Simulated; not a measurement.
## Migration: H started in the widest void in zincblende GaAs, 65 atoms, charge −1

Theory: DFT, PBEsol, PAW, plane waves.

Command:

```sh
dft run in.yaml --threads 8 --pin off --max-ram 118750MiB --runs-dir r --events-out ev --progress --plain --backend cuda --devices 0,
```

The input less its lattice and atoms:

```yaml
crystal:
  symmetry: { detect: false }
kpoints:
  mp_grid: { grid: [1, 1, 1], shift: [0.25, 0.25, 0.25] }
hamiltonian:
  xc: pbesol
total_charge: -1
scf:
  occupations: { method: fermi_dirac, width: 0.01 }
neb:
  images: 5
  f_tol: 0.06
  max_iterations: 90
  relax_end_points: true
```

First end, relaxed:

```
Ga As H
1.0
    11.32000    0.00000    0.00000
     0.00000   11.32000    0.00000
     0.00000    0.00000   11.32000
Ga As H
32 32 1
Direct
  0.00015 0.99968 0.99902
  0.99844 0.99797 0.50015
  0.00000 0.49913 0.00258
  0.00145 0.50057 0.49915
  0.49963 0.99955 0.00258
  0.50105 0.00097 0.49917
  0.50077 0.50036 0.00371
  0.49836 0.49789 0.50006
  0.25080 0.25032 0.00029
  0.24795 0.24749 0.49749
  0.25130 0.74198 0.99199
  0.25079 0.75030 0.50032
  0.74231 0.25089 0.99187
  0.75076 0.25032 0.50033
  0.75027 0.74981 0.99981
  0.74243 0.74195 0.50084
  0.25064 0.99798 0.24798
  0.24965 0.00096 0.75059
  0.24965 0.50057 0.25100
  0.25053 0.49791 0.74792
  0.74952 0.99966 0.24969
  0.75307 0.99954 0.74917
  0.75307 0.49913 0.24955
  0.75420 0.50035 0.75032
  0.99843 0.25016 0.24794
  0.00148 0.24913 0.75058
  0.00017 0.74903 0.24966
  0.00003 0.75259 0.74913
  0.50109 0.24913 0.25098
  0.49835 0.25004 0.74786
  0.49964 0.75258 0.24954
  0.50083 0.75361 0.75035
  0.12512 0.12465 0.12462
  0.12397 0.12345 0.62452
  0.12580 0.62562 0.12513
  0.12531 0.62567 0.62557
  0.62615 0.12530 0.12513
  0.62616 0.12482 0.62558
  0.62628 0.62580 0.12709
  0.61881 0.61830 0.63218
  0.37509 0.37458 0.12739
  0.37184 0.37140 0.62139
  0.37215 0.87147 0.12148
  0.37509 0.87732 0.62462
  0.87190 0.37165 0.12143
  0.87785 0.37458 0.62460
  0.87532 0.87483 0.12484
  0.87193 0.87147 0.62167
  0.37499 0.12348 0.37349
  0.37606 0.12483 0.87568
  0.37604 0.62568 0.37483
  0.38261 0.61835 0.86836
  0.87510 0.12466 0.37464
  0.87560 0.12534 0.87567
  0.87561 0.62565 0.37532
  0.87758 0.62583 0.87582
  0.12393 0.37451 0.37347
  0.12531 0.37557 0.87568
  0.12512 0.87462 0.37465
  0.12579 0.87512 0.87565
  0.62615 0.37557 0.37484
  0.61867 0.38232 0.86821
  0.62611 0.87513 0.37534
  0.62627 0.87708 0.87580
  0.52046 0.51972 0.76993
```

The last end differs by the jump below and was relaxed too.

Atom 65 (H) jumps. The converged band:

| image | path length (Å) | energy (eV) | x of the mover (Å) | y (Å) | z (Å) |
| --- | --- | --- | --- | --- | --- |
| 0 | 0.00 | 0.000 | 5.892 | 5.883 | 8.716 |
| 1 | 0.95 | 0.009 | 6.237 | 6.360 | 9.189 |
| 2 | 1.89 | -0.011 | 6.492 | 6.136 | 8.966 |
| 3 | 2.84 | 0.155 | 6.437 | 5.510 | 8.340 |
| 4 | 3.52 | -0.002 | 6.649 | 5.077 | 7.907 |
| 5 | 4.19 | -0.406 | 6.909 | 4.671 | 7.501 |
| 6 | 4.87 | -0.617 | 7.167 | 4.329 | 7.159 |

Highest image (3):

```xyz
65
Lattice="11.3200 0.0000 0.0000 0.0000 11.3200 0.0000 0.0000 0.0000 11.3200" Properties=species:S:1:pos:R:3 pbc="T T T"
Ga    0.0362   11.2655   11.3073
Ga    0.0369    0.0230    5.6546
Ga   11.2656    5.6487   11.2669
Ga   11.2591    5.6627    5.6941
Ga    5.6621   11.2953   11.3093
Ga    5.6529    0.0137    5.6639
Ga    5.7023    5.5753    0.0055
Ga    5.7064    5.7286    5.6650
Ga    2.8257    2.8133   11.3101
Ga    2.8648    2.8669    5.6970
Ga    2.8857    8.4204   11.2505
Ga    2.8257    8.4801    5.6434
Ga    8.5430    2.6673    0.1401
Ga    8.4913    2.8094    5.6394
Ga    8.5008    8.4507   11.2808
Ga    8.5430    8.6301    5.4974
Ga    2.8505   11.3062    2.8163
Ga    2.7952   11.3175    8.4869
Ga    2.7952    5.6568    2.8276
Ga    2.8593    5.6467    8.4767
Ga    8.4976   11.2981    2.8081
Ga    8.5099   11.3092    8.4786
Ga    8.5099    5.6485    2.8192
Ga    8.1376    5.6133    8.4433
Ga    0.0369    2.8245    2.8530
Ga   11.2590    2.8640    8.4927
Ga    0.0362    8.4773    2.7756
Ga   11.2657    8.4369    8.4787
Ga    5.6529    2.8338    2.8438
Ga    5.7064    2.8350    8.5586
Ga    5.6621    8.4793    2.8054
Ga    5.7023    8.4954    8.4053
As    1.4201    1.3942    1.4101
As    1.4042    1.4627    7.0872
As    1.4188    7.0483    1.3466
As    1.4146    7.0583    7.0725
As    7.0497    1.3532    1.4728
As    7.0802    1.4106    7.0829
As    7.0824    7.0539    1.4033
As    7.1720    7.2698    6.8893
As    4.2183    4.2326    1.4259
As    4.3274    4.2597    7.0898
As    4.2394    9.8735    1.3836
As    4.2183    9.9158    7.0627
As    9.9410    4.2158    1.4337
As    9.7776    4.2765    7.1065
As    9.9031    9.8773    1.3873
As    9.9410    9.9237    7.0459
As    4.2313    1.4216    4.2517
As    4.2395    1.3902    9.9008
As    4.2395    7.0708    4.2203
As    4.3511    7.0201    9.8501
As    9.9153    1.3972    4.2272
As    9.9359    1.3694    9.9236
As    9.9359    7.0935    4.1994
As    9.7853    6.9774    9.8074
As    1.4042    4.2572    4.2928
As    1.4146    4.2425    9.8884
As    1.4201    9.9000    4.2242
As    1.4188    9.8366    9.8784
As    7.0802    4.2529    4.2407
As    7.1720    4.0592   10.0998
As    7.0497    9.9627    4.1833
As    7.0824    9.8932    9.8839
H     6.4373    5.5096    8.3397
```

(1) What are the barriers forward and back?

Time: 87 s of wall time on one NVIDIA GB300 with 8 processor threads, on a host shared with other runs; peak host memory 3.4 GiB.

Answers

(1) 0.155 eV forward and 0.772 eV back, at the single k point (¼, ¼, ¼) without its symmetry partners and without charge corrections. The two differ because the ends are different sites or relaxed into different distortions; from the lower end the barrier is the larger one. The one k point singles out an axis, so the ends can be distorted along it and jumps that symmetry makes equal can differ. The highest image climbed; that it is a first-order saddle isn't proved.
